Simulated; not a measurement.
# ScF3 (ReO3 type): equation of state and elastic constants

Aim: the bulk modulus of ScF3 (ReO3 type) from energies at several volumes around the relaxed one, then the elastic tensor.

Program: an electronic-structure code. Level of theory: DFT PBE, scalar-relativistic, plane waves, PAW. These are calculated values, not measurements.

## (1) The system as given

Symmetry: Pm-3m, No. 221, cubic system. Conventional cell: a = 4.063 Å, b = 4.063 Å, c = 4.063 Å, α = 90.00°, β = 90.00°, γ = 90.00°. Sc (site symmetry m-3m) is surrounded by 6 F at 2.03 Å. F (site symmetry 4/mmm) has 2 Sc at 2.03 Å as nearest neighbours.

Coordinates:

```cif
data_structure
_symmetry_space_group_name_H-M 'Pm-3m'
_symmetry_Int_Tables_number 221
_cell_length_a 4.0631
_cell_length_b 4.0631
_cell_length_c 4.0631
_cell_angle_alpha 90.000
_cell_angle_beta 90.000
_cell_angle_gamma 90.000
_cell_volume 67.08
loop_
_atom_site_label
_atom_site_type_symbol
_atom_site_symmetry_multiplicity
_atom_site_Wyckoff_symbol
_atom_site_fract_x
_atom_site_fract_y
_atom_site_fract_z
_atom_site_occupancy
Sc1 Sc 1 a 0.00000 0.00000 0.00000 1
F1 F 3 d 0.50000 0.00000 0.00000 1
```

An earlier run at PBE left this cell at 16.769 Å³/atom and 0.00 GPa (8×8×8 mesh).

Volume factors to run: 0.980, 1.020, 0.960, 1.040, 1.070, 1.100, 0.945.

## (2) At 0.980 of the relaxed volume

File input.yaml:

```yaml
crystal:
  lattice:
    - [4.0357943069, 0.0, 0.0]
    - [0.0, 4.0357943069, 0.0]
    - [0.0, 0.0, 4.0357943069]
  atoms:
    - { symbol: Sc, position: [0.0, 0.0, 0.0] }
    - { symbol: F, position: [0.5, 0.0, 0.0] }
    - { symbol: F, position: [0.0, 0.0, 0.5] }
    - { symbol: F, position: [0.0, 0.5, 0.0] }
basis:
  ecutwfc: 420
  ecutrho_ratio: 4
kpoints:
  mp_grid: { grid: [8, 8, 8] }
hamiltonian:
  xc: pbe
scf:
  occupations: { method: gaussian, width: 0.05 }
output:
  forces: true
  stress: true
  eigenvalues: true
```

On the command line:

```console
$ dft run input.yaml --threads 4 --pin off --max-ram 7168MiB --backend cpu --events-out ev --progress --plain --runs-dir out
```

The program printed:

```text
Warning: RAYON_NUM_THREADS=4 ignored (pool sized by the plan → 4); use --threads N
Engine: dft, aarch64-unknown-linux-gnu
Pseudopotentials: kind: paw
Pseudopotential: Sc, paw, valence charge 11, recommended cutoff 420 eV (normal), Sc.paw
Pseudopotential: F, paw, valence charge 7, recommended cutoff 420 eV (normal), F.paw
Functional definition: PBE
  parameter kappa = 0.804
  parameter beta = 0.06672455060314922
  exchange = pbe_x(kappa = kappa, mu = beta*pi^2/3)
  correlation = pbe_c(beta = beta)
Crystal: 4 atoms, lattice volume = 65.734 Å³
Basis set: ecut = 420 eV, 1309 PW (Γ), exchange–correlation on 54×54×54 points (8 copies of the dense FFT grid, shifted against one another)
Bands: 20, of which v1, the nominal top of the filled ones, is band 16 counted from 1 (15 counted from 0)
Symmetry: 48 space group operations
Space group: Pm-3m (ITA 221), of the structure as read, at distance tolerance 4.0e-5 Å
k-points: 35 of 512
Non-local potential: Sc, projectors of the file, l = 0: 3, l = 1: 2, l = 2: 3, l = 3: 1
Non-local potential: F, projectors of the file, l = 0: 2, l = 1: 2, l = 2: 1
PAW form: soft (Blöchl's): semilocal exchange-correlation on the pseudo side does not see the compensation charge
PAW one-centre angular grid: Sc, 590 points (default); XC on 64 Gauss nodes
PAW one-centre angular grid: F, 110 points (default); XC on 64 Gauss nodes
Initial density: superposition of atomic densities (neutral atoms: chi_scale 0, normalization atom), corrected by the library's trained network
Initial wavefunctions: pseudopotential atomic-orbital guess
Functional: x = pbe(κ = 0.804, μ = 0.2195149727645171), c = pbe(β = 0.06672455060314922)
SCF iter   1: F=—  HF=-4568.455064 eV  |F-HF|=—  |Δ(HF+E_count)|=         —  Δρ=5.07e-4  dr2=4.22e-5  ethr=1.77e-3  ⟨swp⟩=5.5  Hψ=3003  notcnv=0
preconditioner: auto → Resta (q_TF=auto, 2.420 Å⁻¹)  ε∞=3.1  [insulator: Δε(μ)=6.249 eV  Ē_g=17.128 eV  σ=0.050 eV  W_gap=1.00  n_scr=18 (ndim 8)  ℏωp=25.1 eV  f_vac=0.297  D(μ)=0.00/eV (n_scr^D=0)  ε∞_Penn≈3.1]
SCF iter   2: F=—  HF=-4568.455210 eV  |F-HF|=—  |Δ(HF+E_count)|=   1.45e-4  Δρ=3.09e-4  dr2=2.42e-5  ethr=1.32e-7  ⟨swp⟩=2.5  Hψ=1636  notcnv=0
SCF iter   3: F=—  HF=-4568.455307 eV  |F-HF|=—  |Δ(HF+E_count)|=   9.70e-5  Δρ=1.18e-4  dr2=7.75e-6  ethr=7.55e-8  ⟨swp⟩=2.1  Hψ=1026  notcnv=0
SCF iter   4: F=—  HF=-4568.455317 eV  |F-HF|=—  |Δ(HF+E_count)|=   1.05e-5  Δρ=4.02e-5  dr2=4.96e-7  ethr=2.42e-8  ⟨swp⟩=2.0  Hψ=1045  notcnv=0
SCF iter   5: F=—  HF=-4568.455317 eV  |F-HF|=—  |Δ(HF+E_count)|=   2.04e-7  Δρ=1.87e-5  dr2=1.15e-7  ethr=1.55e-9  ⟨swp⟩=2.3  Hψ=936  notcnv=0
SCF iter   6: F=-4568.455317 eV  HF=-4568.455317 eV  |F-HF|=3.77e-9  |Δ(HF+E_count)|=   1.60e-8  Δρ=2.46e-6  dr2=2.22e-9  ethr=3.13e-10  ⟨swp⟩=4.1  Hψ=2239  notcnv=0
SCF 1 converged in 6 iterations: F = -4568.455317 eV  dr2 = 2.22e-9
SCF converged after 6 iterations
Free energy (F): -4568.455317 eV
Harris-Foulkes:  -4568.455317 eV  (|F-HF|=3.77e-9)
Internal energy: -4568.455317 eV  (E = F + TS)
E sigma→0 (E₀):  -4568.455317 eV
Fermi energy:    2.771909 eV
--- Per-component energies (eV) ---
  E_band       = -393.895358
  E_kinetic    = 881.934532
  E_local      = -3387.613128  (includes V_loc(G=0)·N_el)
  E_nonlocal   = 296.886171
  E_hartree    = 1281.898026
  E_xc         = -345.150968
  E_vxc        = -437.736117  (∫ρ·V_xc dr)
  E_paw        = -1555.280216  (= ΣΔE_a)
  E_vpaw       = -311.167677  (= ΣTr[D̂ρ^β])
  E_aug_tail   = 0.006327  (compensation charges beyond the density's cutoff)
  E_ewald      = -1741.136063
  E_smearing   = -0.000000  (= −TS)
  E_closure    = -0.000000  (closes the sum)
  Σ components = -4568.455317   (vs F -4568.455317, Δ=0.00e0)
--- Forces (eV/Å), atoms counted from 1 ---
  atom   1  Sc    -0.00000000     0.00000000    -0.00000000
  atom   2  F      0.00000000    -0.00000000     0.00000000
  atom   3  F      0.00000000    -0.00000000    -0.00000000
  atom   4  F      0.00000000    -0.00000000     0.00000000
  max |Σ_I F_I| component: 3.07e-29 eV/Å
--- Stress (GPa, compression-positive) ---
        1.891827       0.000000       0.000000
       -0.000000       1.891827       0.000000
        0.000000       0.000000       1.891827
  P = ⅓ Tr σ = 1.8918 GPa (18.918 kbar)
--- Band table (eV; the first three rows and the last of 35) ---
  k-point 0: bands = ["-46.3975", "-25.0466", "-25.0466", "-25.0466", "-20.3713", "-20.1135", "-20.1135", "-2.0619", "-2.0619", "-2.0619", "-0.9121", "-0.9121", "-0.9121", "-0.8752", "-0.8752", "-0.8752", "5.8981", "5.8981", "5.8981", "7.4640"]
  k-point 1: bands = ["-46.3969", "-25.1103", "-25.0460", "-25.0460", "-20.3339", "-20.1128", "-20.0287", "-2.2169", "-2.0439", "-2.0439", "-1.0405", "-0.9742", "-0.9742", "-0.9289", "-0.8852", "-0.8852", "5.9034", "6.0218", "6.0218", "7.4678"]
  k-point 2: bands = ["-46.3955", "-25.2543", "-25.0446", "-25.0446", "-20.2972", "-20.1111", "-19.7762", "-2.6586", "-1.9911", "-1.9911", "-1.3145", "-1.1529", "-1.1529", "-0.9696", "-0.8845", "-0.8845", "5.9161", "6.3189", "6.3189", "7.4768"]
  k-point 34: bands = ["-46.3852", "-25.4291", "-25.4291", "-25.4291", "-19.3847", "-19.3847", "-19.3847", "-3.3977", "-3.2901", "-3.2901", "-2.5184", "-2.5184", "-2.5184", "-0.3545", "-0.3545", "-0.3545", "7.4120", "7.4120", "7.4120", "10.2023"]
```

Run time: 0.61 s. Hardware: 4 threads of Arm Neoverse V2, shared host; peak memory 0.35 GiB.

Result: volume 16.433 Å³/atom, pressure 1.89 GPa, mesh gap 6.25 eV.

## (3) Scaling the volume by 1.020

input.yaml, as its differences from that of step 2:

```diff
@@ -2,5 +2,5 @@
   lattice:
-    - [4.0357943069, 0.0, 0.0]
-    - [0.0, 4.0357943069, 0.0]
-    - [0.0, 0.0, 4.0357943069]
+    - [4.0899725075, 0.0, 0.0]
+    - [0.0, 4.0899725075, 0.0]
+    - [0.0, 0.0, 4.0899725075]
   atoms:
```

On the command line:

```console
$ dft run input.yaml --threads 4 --pin off --max-ram 7168MiB --backend cpu --events-out ev --progress --plain --runs-dir out
```

The program printed, cut to the lines that bear on the results:

```text
Warning: RAYON_NUM_THREADS=4 ignored (pool sized by the plan → 4); use --threads N
[...]
[... 4 set-up lines as earlier in the session ...]
[...]
Crystal: 4 atoms, lattice volume = 68.417 Å³
Basis set: ecut = 420 eV, 1357 PW (Γ), exchange–correlation on 60×60×60 points (8 copies of the dense FFT grid, shifted against one another)
Bands: 20, of which v1, the nominal top of the filled ones, is band 16 counted from 1 (15 counted from 0)
[... 1 set-up line as earlier in the session ...]
Space group: Pm-3m (ITA 221), of the structure as read, at distance tolerance 4.1e-5 Å
k-points: 35 of 512
[...]
SCF iter   1: F=—  HF=-4568.454277 eV  |F-HF|=—  |Δ(HF+E_count)|=         —  Δρ=5.22e-4  dr2=7.51e-5  ethr=1.77e-3  ⟨swp⟩=5.5  Hψ=3013  notcnv=0
[...]
SCF iter   6: F=-4568.455845 eV  HF=-4568.455845 eV  |F-HF|=5.23e-9  |Δ(HF+E_count)|=   5.00e-9  Δρ=1.71e-6  dr2=2.28e-9  ethr=1.35e-10  ⟨swp⟩=1.7  Hψ=2253  notcnv=0
[...]
SCF converged after 6 iterations
Free energy (F): -4568.455845 eV
[...]
E sigma→0 (E₀):  -4568.455845 eV
Fermi energy:    2.368566 eV
[...]
--- Forces (eV/Å), atoms counted from 1 ---
  atom   1  Sc    -0.00000000    -0.00000000    -0.00000000
  atom   2  F      0.00000000    -0.00000000     0.00000000
  atom   3  F      0.00000000     0.00000000     0.00000000
  atom   4  F      0.00000000     0.00000000    -0.00000000
[...]
--- Stress (GPa, compression-positive) ---
       -1.701338       0.000000       0.000000
        0.000000      -1.701338       0.000000
        0.000000       0.000000      -1.701338
  P = ⅓ Tr σ = -1.7013 GPa (-17.013 kbar)
--- Band table (eV; the first three rows and the last of 35) ---
  k-point 0: bands = ["-46.9737", "-25.5892", "-25.5892", "-25.5892", "-20.5939", "-20.3434", "-20.3434", "-2.3562", "-2.3562", "-2.3562", "-1.1734", "-1.1734", "-1.1734", "-1.1608", "-1.1608", "-1.1608", "5.3872", "5.3872", "5.3872", "6.8018"]
[...]
```

Wall time 0.64 s (4 threads of Arm Neoverse V2, shared host); peak memory 0.36 GiB.

This gives: volume 17.104 Å³/atom, pressure -1.70 GPa, gap on the mesh 6.04 eV.

## (4) Scaling the volume by 0.960

input.yaml, as its differences from that of step 3:

```diff
@@ -2,5 +2,5 @@
   lattice:
-    - [4.0899725075, 0.0, 0.0]
-    - [0.0, 4.0899725075, 0.0]
-    - [0.0, 0.0, 4.0899725075]
+    - [4.0081510126, 0.0, 0.0]
+    - [0.0, 4.0081510126, 0.0]
+    - [0.0, 0.0, 4.0081510126]
   atoms:
```

On the command line:

```console
$ dft run input.yaml --threads 4 --pin off --max-ram 7168MiB --backend cpu --events-out ev --progress --plain --runs-dir out
```

The program printed, cut to the lines that bear on the results:

```text
Warning: RAYON_NUM_THREADS=4 ignored (pool sized by the plan → 4); use --threads N
[...]
[... 4 set-up lines as earlier in the session ...]
[...]
Crystal: 4 atoms, lattice volume = 64.392 Å³
Basis set: ecut = 420 eV, 1237 PW (Γ), exchange–correlation on 54×54×54 points (8 copies of the dense FFT grid, shifted against one another)
Bands: 20, of which v1, the nominal top of the filled ones, is band 16 counted from 1 (15 counted from 0)
[... 2 set-up lines as earlier in the session ...]
k-points: 35 of 512
[...]
SCF iter   1: F=—  HF=-4568.430730 eV  |F-HF|=—  |Δ(HF+E_count)|=         —  Δρ=5.39e-4  dr2=5.77e-5  ethr=1.77e-3  ⟨swp⟩=5.3  Hψ=3014  notcnv=0
[...]
SCF iter   6: F=-4568.430792 eV  HF=-4568.430792 eV  |F-HF|=7.53e-9  |Δ(HF+E_count)|=   1.44e-7  Δρ=3.58e-6  dr2=5.21e-9  ethr=3.13e-10  ⟨swp⟩=4.4  Hψ=2401  notcnv=0
[...]
SCF converged after 6 iterations
Free energy (F): -4568.430792 eV
[...]
E sigma→0 (E₀):  -4568.430792 eV
Fermi energy:    2.984887 eV
[...]
--- Forces (eV/Å), atoms counted from 1 ---
  atom   1  Sc    -0.00000000     0.00000000    -0.00000000
  atom   2  F     -0.00000000    -0.00000000    -0.00000000
  atom   3  F      0.00000000     0.00000000     0.00000000
  atom   4  F      0.00000000     0.00000000     0.00000000
[...]
--- Stress (GPa, compression-positive) ---
        4.001514       0.000000       0.000000
        0.000000       4.001514       0.000000
        0.000000       0.000000       4.001514
  P = ⅓ Tr σ = 4.0015 GPa (40.015 kbar)
--- Band table (eV; the first three rows and the last of 35) ---
  k-point 0: bands = ["-46.0954", "-24.7633", "-24.7633", "-24.7633", "-20.2514", "-19.9908", "-19.9908", "-1.9029", "-1.9029", "-1.9029", "-0.7719", "-0.7719", "-0.7719", "-0.7205", "-0.7205", "-0.7205", "6.1658", "6.1658", "6.1658", "7.7365"]
[...]
```

Wall time 0.6 s (4 threads of Arm Neoverse V2, shared host); peak memory 0.35 GiB.

Read off: volume 16.098 Å³/atom, pressure 4.00 GPa, gap on the mesh 6.36 eV.

## (5) Volume × 1.040

input.yaml, as its differences from that of step 4:

```diff
@@ -2,5 +2,5 @@
   lattice:
-    - [4.0081510126, 0.0, 0.0]
-    - [0.0, 4.0081510126, 0.0]
-    - [0.0, 0.0, 4.0081510126]
+    - [4.1165315147, 0.0, 0.0]
+    - [0.0, 4.1165315147, 0.0]
+    - [0.0, 0.0, 4.1165315147]
   atoms:
@@ -23 +23,5 @@
   eigenvalues: true
+  write_density: true
+  write_potential: true
+  elf: true
+  volumetric_format: npy
```

On the command line:

```console
$ dft run input.yaml --threads 4 --pin off --max-ram 7168MiB --backend cpu --events-out ev --progress --plain --runs-dir out
```

The program printed, cut to the lines that bear on the results:

```text
Warning: RAYON_NUM_THREADS=4 ignored (pool sized by the plan → 4); use --threads N
[...]
[... 4 set-up lines as earlier in the session ...]
[...]
Crystal: 4 atoms, lattice volume = 69.758 Å³
Basis set: ecut = 420 eV, 1357 PW (Γ), exchange–correlation on 60×60×60 points (8 copies of the dense FFT grid, shifted against one another)
Bands: 20, of which v1, the nominal top of the filled ones, is band 16 counted from 1 (15 counted from 0)
[... 2 set-up lines as earlier in the session ...]
k-points: 35 of 512
[...]
SCF iter   1: F=—  HF=-4568.433343 eV  |F-HF|=—  |Δ(HF+E_count)|=         —  Δρ=5.85e-4  dr2=1.31e-4  ethr=1.77e-3  ⟨swp⟩=5.5  Hψ=3009  notcnv=0
[...]
SCF iter   6: F=-4568.434857 eV  HF=-4568.434857 eV  |F-HF|=3.35e-9  |Δ(HF+E_count)|=   4.14e-8  Δρ=2.94e-6  dr2=5.98e-9  ethr=2.04e-10  ⟨swp⟩=4.9  Hψ=3901  notcnv=0
[...]
SCF converged after 6 iterations
Free energy (F): -4568.434857 eV
[...]
E sigma→0 (E₀):  -4568.434857 eV
Fermi energy:    2.177172 eV
[...]
--- Forces (eV/Å), atoms counted from 1 ---
  atom   1  Sc    -0.00000000     0.00000000    -0.00000000
  atom   2  F     -0.00000000    -0.00000000    -0.00000000
  atom   3  F      0.00000000    -0.00000000    -0.00000000
  atom   4  F      0.00000000     0.00000000     0.00000000
[...]
--- Stress (GPa, compression-positive) ---
       -3.227887       0.000000       0.000000
        0.000000      -3.227887       0.000000
        0.000000      -0.000000      -3.227887
  P = ⅓ Tr σ = -3.2279 GPa (-32.279 kbar)
--- Band table (eV; the first three rows and the last of 35) ---
  k-point 0: bands = ["-47.2486", "-25.8491", "-25.8491", "-25.8491", "-20.6976", "-20.4513", "-20.4513", "-2.4925", "-2.4925", "-2.4925", "-1.2958", "-1.2958", "-1.2958", "-1.2932", "-1.2932", "-1.2932", "5.1433", "5.1433", "5.1433", "6.4887"]
[...]
```

Run time: 0.85 s. Hardware: 4 threads of Arm Neoverse V2, shared host; peak memory 0.37 GiB.

Read off: volume 17.440 Å³/atom, pressure -3.23 GPa, mesh gap 5.93 eV.

Density in a lattice plane of the grid's cell (edges 4.12 and 4.12 Å, at 0.000 of the third edge), which holds Sc and F.

Ten even steps from '0' (0.01 e/Å³) to '9' (13.33 e/Å³):
```
554210000247874200001245
432100000123432100000123
211000000001110000000011
000000000000000000000000
000000000000000000000000
000000000000000000000000
110000000000000000000001
432100000000000000000123
864200000000000000000246
985210000000000000001258
864200000000000000000246
432100000000000000000123
110000000000000000000001
000000000000000000000000
000000000000000000000000
000000000000000000000000
211000000001110000000011
432100000123432100000123
554210000247874200001245
554310001258985210001345
```
Columns run along the first of these edges and rows up along the second, over one cell in 24 and 20 even steps from the bottom left corner. Atoms in the plane (fractional): Sc at (0.00, 0.00), F at (0.50, 0.00), F at (0.00, 0.50).

ELF in the same plane.

Values, 12 rows by 12 columns:
```
0.48 0.70 0.56 0.13 0.71 0.79 0.73 0.79 0.71 0.13 0.56 0.70
0.65 0.56 0.22 0.07 0.49 0.74 0.79 0.74 0.49 0.07 0.22 0.56
0.16 0.13 0.07 0.03 0.13 0.41 0.52 0.41 0.13 0.03 0.07 0.13
0.76 0.71 0.49 0.13 0.02 0.05 0.10 0.05 0.02 0.13 0.49 0.71
0.70 0.79 0.74 0.41 0.05 0.01 0.01 0.01 0.05 0.41 0.74 0.79
0.44 0.73 0.79 0.52 0.10 0.01 0.00 0.01 0.10 0.52 0.79 0.73
0.70 0.79 0.74 0.41 0.05 0.01 0.01 0.01 0.05 0.41 0.74 0.79
0.76 0.71 0.49 0.13 0.02 0.05 0.10 0.05 0.02 0.13 0.49 0.71
0.16 0.13 0.07 0.03 0.13 0.41 0.52 0.41 0.13 0.03 0.07 0.13
0.65 0.56 0.22 0.07 0.49 0.74 0.79 0.74 0.49 0.07 0.22 0.56
0.48 0.70 0.56 0.13 0.71 0.79 0.73 0.79 0.71 0.13 0.56 0.70
0.00 0.48 0.65 0.16 0.76 0.70 0.44 0.70 0.76 0.16 0.65 0.48
```
Columns run along the first of these edges and rows up along the second, over one cell in 12 and 12 even steps from the bottom left corner. Atoms in the plane (fractional): Sc at (0.00, 0.00), F at (0.50, 0.00), F at (0.00, 0.50).

Both are smooth fields of the valence electrons: close to the nuclei they are not physical.

Maxima of ELF outside the ion cores: 0.82 in the shell around F, 0.6 Å from F.

## (6) At 1.070 of the relaxed volume

input.yaml, as its differences from that of step 5:

```diff
@@ -2,5 +2,5 @@
   lattice:
-    - [4.1165315147, 0.0, 0.0]
-    - [0.0, 4.1165315147, 0.0]
-    - [0.0, 0.0, 4.1165315147]
+    - [4.1557389365, 0.0, 0.0]
+    - [0.0, 4.1557389365, 0.0]
+    - [0.0, 0.0, 4.1557389365]
   atoms:
@@ -23,5 +23 @@
   eigenvalues: true
-  write_density: true
-  write_potential: true
-  elf: true
-  volumetric_format: npy
```

On the command line:

```console
$ dft run input.yaml --threads 4 --pin off --max-ram 7168MiB --backend cpu --events-out ev --progress --plain --runs-dir out
```

The program printed, cut to the lines that bear on the results:

```text
Warning: RAYON_NUM_THREADS=4 ignored (pool sized by the plan → 4); use --threads N
[...]
[... 4 set-up lines as earlier in the session ...]
[...]
Crystal: 4 atoms, lattice volume = 71.770 Å³
Basis set: ecut = 420 eV, 1365 PW (Γ), exchange–correlation on 60×60×60 points (8 copies of the dense FFT grid, shifted against one another)
Bands: 20, of which v1, the nominal top of the filled ones, is band 16 counted from 1 (15 counted from 0)
[... 1 set-up line as earlier in the session ...]
Space group: Pm-3m (ITA 221), of the structure as read, at distance tolerance 4.2e-5 Å
k-points: 35 of 512
[...]
SCF iter   1: F=—  HF=-4568.380492 eV  |F-HF|=—  |Δ(HF+E_count)|=         —  Δρ=7.21e-4  dr2=2.52e-4  ethr=1.77e-3  ⟨swp⟩=5.3  Hψ=3013  notcnv=0
[...]
SCF iter   6: F=-4568.381823 eV  HF=-4568.381823 eV  |F-HF|=2.48e-9  |Δ(HF+E_count)|=   2.12e-7  Δρ=1.99e-6  dr2=1.98e-9  ethr=3.02e-10  ⟨swp⟩=2.3  Hψ=2395  notcnv=0
[...]
SCF converged after 6 iterations
Free energy (F): -4568.381823 eV
[...]
E sigma→0 (E₀):  -4568.381823 eV
Fermi energy:    1.902502 eV
[...]
--- Forces (eV/Å), atoms counted from 1 ---
  atom   1  Sc    -0.00000000     0.00000000     0.00000000
  atom   2  F      0.00000000    -0.00000000    -0.00000000
  atom   3  F      0.00000000    -0.00000000    -0.00000000
  atom   4  F      0.00000000    -0.00000000     0.00000000
[...]
--- Stress (GPa, compression-positive) ---
       -5.224627      -0.000000       0.000000
        0.000000      -5.224627       0.000000
        0.000000       0.000000      -5.224627
  P = ⅓ Tr σ = -5.2246 GPa (-52.246 kbar)
--- Band table (eV; the first three rows and the last of 35) ---
  k-point 0: bands = ["-47.6453", "-26.2252", "-26.2252", "-26.2252", "-20.8442", "-20.6049", "-20.6049", "-2.6848", "-2.6848", "-2.6848", "-1.4801", "-1.4801", "-1.4801", "-1.4698", "-1.4698", "-1.4698", "4.7910", "4.7910", "4.7910", "6.0400"]
[...]
```

It took 0.66 s on 4 threads of Arm Neoverse V2, shared host; peak memory 0.36 GiB.

This gives: volume 17.943 Å³/atom, pressure -5.22 GPa, mesh gap 5.78 eV.

## (7) At 1.100 of the relaxed volume

input.yaml, as its differences from that of step 6:

```diff
@@ -2,5 +2,5 @@
   lattice:
-    - [4.1557389365, 0.0, 0.0]
-    - [0.0, 4.1557389365, 0.0]
-    - [0.0, 0.0, 4.1557389365]
+    - [4.1942201901, 0.0, 0.0]
+    - [0.0, 4.1942201901, 0.0]
+    - [0.0, 0.0, 4.1942201901]
   atoms:
```

On the command line:

```console
$ dft run input.yaml --threads 4 --pin off --max-ram 7168MiB --backend cpu --events-out ev --progress --plain --runs-dir out
```

The program printed, cut to the lines that bear on the results:

```text
Warning: RAYON_NUM_THREADS=4 ignored (pool sized by the plan → 4); use --threads N
[...]
[... 4 set-up lines as earlier in the session ...]
[...]
Crystal: 4 atoms, lattice volume = 73.783 Å³
Basis set: ecut = 420 eV, 1419 PW (Γ), exchange–correlation on 60×60×60 points (8 copies of the dense FFT grid, shifted against one another)
Bands: 20, of which v1, the nominal top of the filled ones, is band 16 counted from 1 (15 counted from 0)
[... 2 set-up lines as earlier in the session ...]
k-points: 35 of 512
[...]
SCF iter   1: F=—  HF=-4568.303545 eV  |F-HF|=—  |Δ(HF+E_count)|=         —  Δρ=8.71e-4  dr2=4.11e-4  ethr=1.77e-3  ⟨swp⟩=5.4  Hψ=3008  notcnv=0
[...]
SCF iter   6: F=-4568.304958 eV  HF=-4568.304958 eV  |F-HF|=6.09e-10  |Δ(HF+E_count)|=   4.96e-8  Δρ=1.77e-6  dr2=1.68e-9  ethr=3.13e-10  ⟨swp⟩=4.4  Hψ=2356  notcnv=0
[...]
SCF converged after 6 iterations
Free energy (F): -4568.304958 eV
[...]
E sigma→0 (E₀):  -4568.304958 eV
Fermi energy:    1.641022 eV
[...]
--- Forces (eV/Å), atoms counted from 1 ---
  atom   1  Sc    -0.00000000     0.00000000    -0.00000000
  atom   2  F     -0.00000000    -0.00000000    -0.00000000
  atom   3  F      0.00000000     0.00000000     0.00000000
  atom   4  F      0.00000000     0.00000000     0.00000000
[...]
--- Stress (GPa, compression-positive) ---
       -6.922998       0.000000       0.000000
        0.000000      -6.922998       0.000000
        0.000000       0.000000      -6.922998
  P = ⅓ Tr σ = -6.9230 GPa (-69.230 kbar)
--- Band table (eV; the first three rows and the last of 35) ---
  k-point 0: bands = ["-48.0244", "-26.5859", "-26.5859", "-26.5859", "-20.9815", "-20.7495", "-20.7495", "-2.8642", "-2.8642", "-2.8642", "-1.6545", "-1.6545", "-1.6545", "-1.6343", "-1.6343", "-1.6343", "4.4537", "4.4537", "4.4537", "5.6143"]
[...]
```

Run time: 0.65 s. Hardware: 4 threads of Arm Neoverse V2, shared host; peak memory 0.36 GiB.

In short: volume 18.446 Å³/atom, pressure -6.92 GPa, mesh gap 5.63 eV.

[end of part 1 of 2]
